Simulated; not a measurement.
**WSe2: a single-point run**

Aim: a sound single-point run of WSe2. The structure is shown as the input types it. The cell is built on a prototype (3R-MoS2 type) and needn't be the phase found in nature.

Computed with an electronic-structure code (density functional or hybrid calculation with the settings of its input, plane waves (as first typed), unless a step's input says otherwise).

5 further runs of the same task are left out: 2 for a known fault of the program, 3 that didn't finish.

### 1 The system as given

It takes space group R3m (No. 160, trigonal). Conventional cell: a = 3.302 Å, b = 3.302 Å, c = 19.739 Å, α = 90.00°, β = 90.00°, γ = 120.00°. W (site symmetry 3m) is surrounded by 6 Se at 2.53 Å. Around Se (site symmetry 3m) lie 3 W at 2.53 Å.

As a file:

```cif
data_structure
_symmetry_space_group_name_H-M 'P 1'
_symmetry_Int_Tables_number 1
_cell_length_a 6.8503
_cell_length_b 6.8503
_cell_length_c 6.8503
_cell_angle_alpha 27.894
_cell_angle_beta 27.894
_cell_angle_gamma 27.894
_cell_volume 62.13
loop_
_atom_site_label
_atom_site_type_symbol
_atom_site_fract_x
_atom_site_fract_y
_atom_site_fract_z
_atom_site_occupancy
W1 W 0.99998 0.99998 0.99998 1
Se1 Se 0.41765 0.41765 0.41765 1
Se2 Se 0.24903 0.24903 0.24903 1
```

### 2 The calculation

Contents of input.yaml:

```yaml
crystal:
  lattice:
    - [1.6510739566, 0.9532479933, 6.5796479446]
    - [-1.6510739566, 0.9532479933, 6.5796479446]
    - [0.0, -1.9064959866, 6.5796479446]
  atoms:
    - { symbol: W, position: [-1.83143e-05, -1.83143e-05, -1.83143e-05] }
    - { symbol: Se, position: [0.4176504316, 0.4176504316, 0.4176504316] }
    - { symbol: Se, position: [0.2490345494, 0.2490345494, 0.2490345494] }
kpoints:
  mp_grid: { grid: [2, 4, 6] }
hamiltonian:
  xc: pbesol
scf:
  occupations: { method: fixed }
  n_extra_bands: 4
output:
  forces: true
  stress: true
  eigenvalues: true
```

Run with:

```
$ dft run input.yaml --threads 4 --pin off --max-ram 3686MiB --backend cpu --events-out ev --progress --plain --runs-dir out
```

**Question.** How will this run end, and is anything wrong with its input?

The program finished normally, with warnings (symmetry narrowed by mesh). Its log warns: «crystal.symmetry: narrowed to the stabiliser of the k-point mesh — unitary ops 6 → 1; excluded 5 operations that carry a point of the 2×4×6 mesh (shift [0, 0 ...»

The suspect setting: kpoints.mp_grid.grid is [2, 4, 6]. The mesh doesn't respect the lattice's symmetry: fewer operations survive, and spurious anisotropy appears.

To check: set kpoints.mp_grid.grid to [6, 6, 6].

Cost: of two timed runs behind this (inputs of 3 atoms), the shorter took 4.1 s of wall time and the longer 4.4 s, on 4 threads (processor not recorded). Among them: PBEsol single point, 4.4 s. The program was a development build.
